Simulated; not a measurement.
LuAs (zincblende): gap against strain (uniaxial along x, other directions held)

LuAs built on the zincblende prototype, relaxed with r2SCAN in a PAW code, then strained (uniaxial along x, other directions held; changes of length per length, axes as in the cell below) with the atoms relaxed again within the symmetry that is left. It is cubic, F-43m (No. 216); conventional cell a = 6.311 Å, 31.42 Å³ an atom. Lu has 4 As at 2.73 Å; As has 4 Lu at 2.73 Å. Values at 0 K without nuclear motion; spin polarisation is off, and the phase may be a hypothetical one.

```yaml
crystal:
  lattice:
    - [0.00000, 3.15538, 3.15538]
    - [3.15538, 0.00000, 3.15538]
    - [3.15538, 3.15538, 0.00000]
  atoms:
    - { symbol: Lu, position: [0.00000, 0.00000, 0.00000] }
    - { symbol: As, position: [0.25000, 0.25000, 0.25000] }
```

Gaps are the least over each mesh (PBE 8×8×8, r2SCAN 8×8×8 when unstrained) and the special points, which keep their unstrained names; stress is the change from the unstrained cell, compression positive.

```
strain (%)  gap, PBE (eV)  gap, r2SCAN (eV)  edges, r2SCAN  stress along the strain, r2SCAN (GPa)  energy rise, r2SCAN (meV/atom)
      -5.5          1.412             1.747              X                                  +3.46                            18.5
     -0.76          1.616             1.951              X                                  +0.49                             0.3
       0.0          1.648             1.982              X                                   0.00                             0.0
     +5.07          1.510             1.836              X                                  -3.28                            16.6
```

Between zero and the nearest strains the slope of the r2SCAN gap against strain is +0.042 eV per percent for negative and -0.029 for positive strain; it falls either way, as happens when edge states split or other valleys take over.

Spin-orbit coupling is left out.

Run times: 11 timed runs behind this (inputs of 2 atoms) took 2.7 to 60 s of wall time each (median 9.6 s), on 2 to 4 threads of Arm Neoverse N1 or Arm Neoverse V2 (where recorded). For example: PBE single point (3 runs), 2.7 to 5.7 s each on 4 threads; PBE band structure, 9.6 s on 2 threads; r2SCAN single point (4 runs), 7.2 to 20 s each on 2 to 4 threads; PBE relaxation, 22 s on 2 threads; r2SCAN relaxation, 27 s on 2 threads. The times give a sense of scale, and aren't a controlled comparison. Some hosts were shared, and the program was a development build.
